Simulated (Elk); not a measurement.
**Structural energies of virtual metals along a row**

Elk 11.2.3 (with local patches), all-electron APW+lo under PBEsol, scalar-relativistic bands without spin–orbit coupling, R·Kmax = 7.5, k spacing 0.17 Å⁻¹, smearing 0.05 to 0.08 eV. Each row is a metal of one kind of atom with the nuclear charge Z (fractional values are virtual atoms), in bcc, fcc and hcp (c/a = 1.62) at the volume given, which was set and not relaxed, so trends mix Z with V. N(EF) comes from the interpolated density of states. Spin is left out. Energies are extrapolated to zero smearing and carry up to 10 meV/atom of mesh noise.

```
    Z  V (Å³/atom)  fcc − bcc (meV/atom)  hcp − bcc (meV/atom)  N(EF) bcc (states/eV)  sphere radius (bohr)
20.59        31.88                    -7                   -23                   2.09                  2.60
21.81        16.54                     ?                     ?                   2.14                  2.50
29.01        12.58                   -40                   -28                   0.34                  2.28
29.48        13.49                   -10                    -9                   0.25                  2.33
30.56        16.27                   -57                   -27                   0.36                  2.48
30.69        17.81                   -26                   -13                   0.38                  2.56
30.93        18.73                   -22                   -13                   0.40                  2.60
```

Problem. Fill in "hcp − bcc (meV/atom)" for the row "21.81".

Solution. -147.

Problem. Fill in "fcc − bcc (meV/atom)" for the row "21.81".

Solution. -79.

Run times: 21 timed runs behind this took 11 to 69 s of wall time each (median 23 s), on one thread of Arm Neoverse N1 or Intel Xeon Platinum 8559C (Emerald Rapids). Launch command: `OMP_NUM_THREADS=1 elk`. The hosts were shared with other jobs, which can slow a run.
